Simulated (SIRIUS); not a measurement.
TePt:

```
Pt Te
1.0
     3.55919    0.00000    0.00000
     0.00000    3.55919    0.00000
     0.00000    0.00000    3.55919
Pt Te
1 1
Direct
  0.00000 0.00000 0.00000
  0.50000 0.50000 0.50000
```

Measurements of this composition are mostly on another form, of space group No. 166.

Base run:

| Property | Result |
| --- | --- |
| Program | SIRIUS 7.10.0 |
| Functional | N12 |
| Potentials or basis | PseudoDojo 0.4.1 PBE standard (scalar relativistic) |
| Cutoff | 1152 eV |
| Density cutoff | 4606 eV |
| k mesh | 7 × 7 × 7 |
| Occupations | fermi-dirac, width 0.05 eV |
| Spin | no spin polarisation |

Its results: band gap on the k mesh none (metal or under the smearing width); pressure -13.6 GPa.

The run is repeated on the same cell with these changes: functional from N12 to RPBE; libxc names from ["XC_GGA_X_N12", "XC_GGA_C_N12"] to ["XC_GGA_X_RPBE", "XC_GGA_C_PBE"]. What comes out?

Band gap on the k mesh none (metal or under the smearing width); pressure -7.5 GPa.

Caveats: the potentials were made for another functional, which shifts forces and pressure.

Not every run made on this cell is shown here.

Wall-clock times with 2 atoms in the input: RPBE single point, 56 s; N12 single point, 58 s. They ran on one thread of Arm Neoverse V2. Each time covers all that its run computed. The hosts were shared with other jobs, which can slow a run.
